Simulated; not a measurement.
# Forms of Si₃Sn: one energy to predict

Theory: DFT PBE, scalar-relativistic, plane waves, PAW. All cells share a 420 eV cutoff and Γ-centred k meshes spaced at most about 0.3 Å⁻¹ (about 0.25 or finer for metals, 2π included). No spin polarisation.

Temperature and zero-point effects are left out. Rows are sorted by volume; energies count from the lowest form computed. Coordination counts Si atoms around Sn (those within 1.25 times the shortest such distance or 1.15 times the sum of covalent radii, 1.27 where that leaves under three; a plus sign parts nearer from farther groups; the shortest distance is added where it exceeds 1.18 times the sum of covalent radii). The table shows 6 of 13 forms computed.

```csv
row,form,source,atoms,coordination,V (Å³/atom),gap on mesh (eV),ΔE (meV/atom)
1,P4/mmm,invented,4,Sn 10 from 3.1 Å,18.3,0,303
2,P4/mmm,invented,4,Sn 4+8,18.7,0,?
3,"A15 type, Pm-3n",invented,8,Sn 12 from 3.0 Å,18.8,0,551
4,Im-3m,invented,4,Sn 6,19.6,0,335
5,P-6m2,invented,4,Sn 6+2 from 3.0 Å,19.7,0,244
6,P-4m2,invented,4,Sn 4,23.9,0.22,0
```

The cell of row 2:

Space group P4/mmm (No. 123). a = 3.905 Å, b = 3.905 Å, c = 4.893 Å, α = 90.00°, β = 90.00°, γ = 90.00°
| atom | site | symmetry | x | y | z |
| --- | --- | --- | --- | --- | --- |
| Si | 2f | mmm. | 0.0000 | 0.5000 | 0.0000 |
| Si | 1d | 4/mmm | 0.5000 | 0.5000 | 0.5000 |
| Sn | 1b | 4/mmm | 0.0000 | 0.0000 | 0.5000 |

Problem. How far above the lowest form does the open row lie?

Solution. 0.49 eV/atom, which puts it above row 4 and below row 3. Counting Si atoms around Sn, row 2 has Sn 4+8 and the lowest form (row 6) has Sn 4.

An observed structure of this formula, if there is one, may be missing.

Kohn–Sham gaps at this level usually fall short of measured ones. The zero gap of P4/mmm at 18.7 Å³/atom may come from the functional, which often closes small gaps. Cells relaxed within their symmetry can be saddle points. Some structure types and database cells were kept out of the candidates from the start, so a known form may be missing.
